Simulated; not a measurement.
Runs of the program on BIr. Symmetry: Pm-3m, No. 221, cubic system. Conventional cell: a = 2.736 Å, b = 2.736 Å, c = 2.736 Å, α = 90.00°, β = 90.00°, γ = 90.00°. Around B (site symmetry m-3m) lie 8 Ir at 2.37 Å. Ir (site symmetry m-3m) is surrounded by 8 B at 2.37 Å. The cell was built by a generator and needn't be a form met in nature.

```tsv
U	gap on the mesh (eV)	pressure (GPa)	relaxed volume (Å³/atom)
Ir d U = 6 eV	none	0.0	9.86
Ir d U = 4 eV	none	0.0	9.85
Ir d U = 1 eV	none	0.0	(a)
Ir d U = 5 eV	none	0.0	9.86
Ir d U = 8 eV	none	0.0	9.88
```

Alike in all rows: task relaxation of cell and atoms; level LDA+U; potentials or basis built-in PAW; no spin polarisation; cell relaxed; k mesh 10 × 10 × 10; cutoff (eV) 420; smearing fermi-dirac 0.05 eV.

Question: Estimate the missing entries.

Answer: (a) 9.84.

Caveats: the plane-wave basis is chosen anew once the cell has moved, so the energies of steps on either side of that aren't comparable; U without spin polarisation on a metal has little footing; the PAW data sets come from PBE, with cores solved anew for the run's functional, which leaves a small shift of forces and pressure; the U is typed as a test and isn't derived for this compound.

A k mesh can miss the band edges, and the runs leave out spin-orbit coupling on Ir.

A gap of «none» marks a metal or a gap under the smearing width.

Timing: 5 timed runs behind this (LDA+U cell relaxation; inputs of 2 atoms) took 4.4 to 4.7 s of wall time each (median 4.5 s), on 2 threads of Arm Neoverse V2. Launch command: `dft run input.yaml --threads 2 --pin off --max-ram 5632MiB --backend cpu --events-out ev --progress --plain --runs-dir out`. The hosts were shared, and the program was a development build.
